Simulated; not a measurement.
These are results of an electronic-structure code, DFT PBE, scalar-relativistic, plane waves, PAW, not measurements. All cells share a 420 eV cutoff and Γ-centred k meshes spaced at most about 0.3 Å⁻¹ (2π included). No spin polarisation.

Each guess is relaxed in cell and atoms at zero pressure, on a coarse mesh first where it starts far from rest and then on a converged one. The steps can't lower the symmetry of the start, but it can rise. Energies are static (0 K, no zero-point motion).

Two unrelaxed guesses for SnPb2O3:

A.

Space group P4mm (No. 99). a = 3.662 Å, b = 3.662 Å, c = 7.774 Å, α = 90.00°, β = 90.00°, γ = 90.00°
```json
{"atom": "Sn", "site": "1a", "symmetry": "4mm", "x": "0.0000", "y": "0.0000", "z": "0.6251"}
{"atom": "Pb", "site": "1b", "symmetry": "4mm", "x": "0.5000", "y": "0.5000", "z": "0.7286"}
{"atom": "Pb", "site": "1a", "symmetry": "4mm", "x": "0.0000", "y": "0.0000", "z": "0.2702"}
{"atom": "O", "site": "2c", "symmetry": "2mm.", "x": "0.5000", "y": "0.0000", "z": "0.9986"}
{"atom": "O", "site": "1b", "symmetry": "4mm", "x": "0.5000", "y": "0.5000", "z": "0.3789"}
```

B.

Space group P-3m1 (No. 164). a = 4.561 Å, b = 4.561 Å, c = 7.237 Å, α = 90.00°, β = 90.00°, γ = 120.00°
| atom | site | symmetry | x | y | z |
| --- | --- | --- | --- | --- | --- |
| Sn | 1a | -3m. | 0.0000 | 0.0000 | 0.0000 |
| Pb | 2d | 3m. | 0.3333 | 0.6667 | 0.2479 |
| O | 2d | 3m. | 0.3333 | 0.6667 | 0.6480 |
| O | 1b | -3m. | 0.0000 | 0.0000 | 0.5000 |

Problem. Do they relax into the same structure? If not, which is lower?

Solution. No. B ends lower, by 98 meV/atom. A: P4mm at 17.4 Å³/atom → P4mm at 22.5 Å³/atom; B: P-3m1 at 21.7 Å³/atom → P-3m1 at 17.7 Å³/atom. Counting O atoms around Pb and Sn (those within 1.25 times the shortest such distance or 1.15 times the sum of covalent radii, 1.27 where that leaves under three; the shortest distance is added where it exceeds 1.18 times the sum of covalent radii), the end of A has Sn 4 from 2.7 Å, Pb 4 and the end of B has Sn 6 from 2.6 Å, Pb 6 from 2.6 Å. End of A. Conventional cell: a = 3.746 Å, c = 9.623 Å. Sn is surrounded by 4 O at 2.66 Å; Pb on its first site is surrounded by 4 O at 2.29 Å; O on a site of symmetry 2mm is surrounded by 4 Pb at 2.27–2.29 Å and 4 O at 2.65 Å; 2 more sites not described. End of B. Conventional cell: a = 3.689 Å, c = 9.023 Å. Sn is surrounded by 6 O at 2.56 Å; Pb is surrounded by 6 O at 2.62–2.64 Å; around O on a site of symmetry 3m lie 3 Sn at 2.56 Å and 3 Pb at 2.64 Å; 1 more site not described.

Ends held by symmetry can be saddle points. Neither end is the lowest form computed: that has space group P4mm (No. 99) and lies 279 meV/atom below the better end. No dispersion correction is applied, so the spacing and binding between layers, chains or molecules are poorly described (P4mm), and this can change margins and order among such cells. Spin–orbit coupling, which can matter for Pb, is left out. Some candidate types were left out of the draw beforehand, so a known form may be missing.
